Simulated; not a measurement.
Computed with DFT PBE, scalar-relativistic, plane waves, PAW. Settings: cutoff 420 eV, Γ-centred meshes spaced at most about 0.3 Å⁻¹, and about 0.25 Å⁻¹ or finer for metals (2π included), Gaussian smearing. No spin polarisation in the final relaxations.

All energies are static (0 K, no zero-point motion). All come from trial cells, and lower structures may exist.

Question: Which of these relaxed structures of AlC is the lowest in energy?
1.

```cif
data_structure
_symmetry_space_group_name_H-M 'P4/nmm:1'
_symmetry_Int_Tables_number 129
_cell_length_a 3.8562
_cell_length_b 3.8562
_cell_length_c 2.9118
_cell_angle_alpha 90.000
_cell_angle_beta 90.000
_cell_angle_gamma 90.000
_cell_volume 43.30
loop_
_atom_site_label
_atom_site_type_symbol
_atom_site_symmetry_multiplicity
_atom_site_Wyckoff_symbol
_atom_site_fract_x
_atom_site_fract_y
_atom_site_fract_z
_atom_site_occupancy
Al1 Al 2 a 0.00000 0.00000 0.00000 1
C1 C 2 c 0.00000 0.50000 0.23844 1
```

2.

```cif
data_structure
_symmetry_space_group_name_H-M 'Fm-3m'
_symmetry_Int_Tables_number 225
_cell_length_a 4.2700
_cell_length_b 4.2700
_cell_length_c 4.2700
_cell_angle_alpha 90.000
_cell_angle_beta 90.000
_cell_angle_gamma 90.000
_cell_volume 77.85
loop_
_atom_site_label
_atom_site_type_symbol
_atom_site_symmetry_multiplicity
_atom_site_Wyckoff_symbol
_atom_site_fract_x
_atom_site_fract_y
_atom_site_fract_z
_atom_site_occupancy
Al1 Al 4 a 0.00000 0.00000 0.00000 1
C1 C 4 b 0.50000 0.00000 0.00000 1
```

3.

```cif
data_structure
_symmetry_space_group_name_H-M 'Pm-3m'
_symmetry_Int_Tables_number 221
_cell_length_a 2.6962
_cell_length_b 2.6962
_cell_length_c 2.6962
_cell_angle_alpha 90.000
_cell_angle_beta 90.000
_cell_angle_gamma 90.000
_cell_volume 19.60
loop_
_atom_site_label
_atom_site_type_symbol
_atom_site_symmetry_multiplicity
_atom_site_Wyckoff_symbol
_atom_site_fract_x
_atom_site_fract_y
_atom_site_fract_z
_atom_site_occupancy
Al1 Al 1 b 0.50000 0.50000 0.50000 1
C1 C 1 a 0.00000 0.00000 0.00000 1
```

4.

```cif
data_structure
_symmetry_space_group_name_H-M 'F-43m'
_symmetry_Int_Tables_number 216
_cell_length_a 4.6571
_cell_length_b 4.6571
_cell_length_c 4.6571
_cell_angle_alpha 90.000
_cell_angle_beta 90.000
_cell_angle_gamma 90.000
_cell_volume 101.01
loop_
_atom_site_label
_atom_site_type_symbol
_atom_site_symmetry_multiplicity
_atom_site_Wyckoff_symbol
_atom_site_fract_x
_atom_site_fract_y
_atom_site_fract_z
_atom_site_occupancy
Al1 Al 4 a 0.00000 0.00000 0.00000 1
C1 C 4 d 0.25000 0.25000 0.75000 1
```

Answer: 2. It has the rock salt type, space group Fm-3m (No. 225); the next, 4, with the zinc blende type, space group F-43m (No. 216), lies 141 meV/atom higher. Counting C atoms around Al (those within 1.25 times the shortest such distance or 1.15 times the sum of covalent radii), the lowest has Al 6 and the next has Al 4. Even the lowest lies +0.49 eV/atom against the elements.

In Fm-3m, F-43m, Pm-3m an odd number of electrons in the primitive cell allows no gap without spin; a larger cell or a magnetic state could open one. Cells relaxed within their symmetry can be saddle points. Some structure types and database cells were kept out of the candidates from the start, so a known form may be missing.

Run times: 4 of the runs behind this (PBE cell relaxation; inputs of 2 to 4 atoms) took 11 to 24 s of wall time each, on one thread of Arm Neoverse V2. Launch command: `dft run input.yaml --threads 1 --pin off --max-ram 2560MiB --backend cpu --events-out ev --progress --plain --runs-dir out`. The hosts were shared, so the times are rough. The program was a development build.
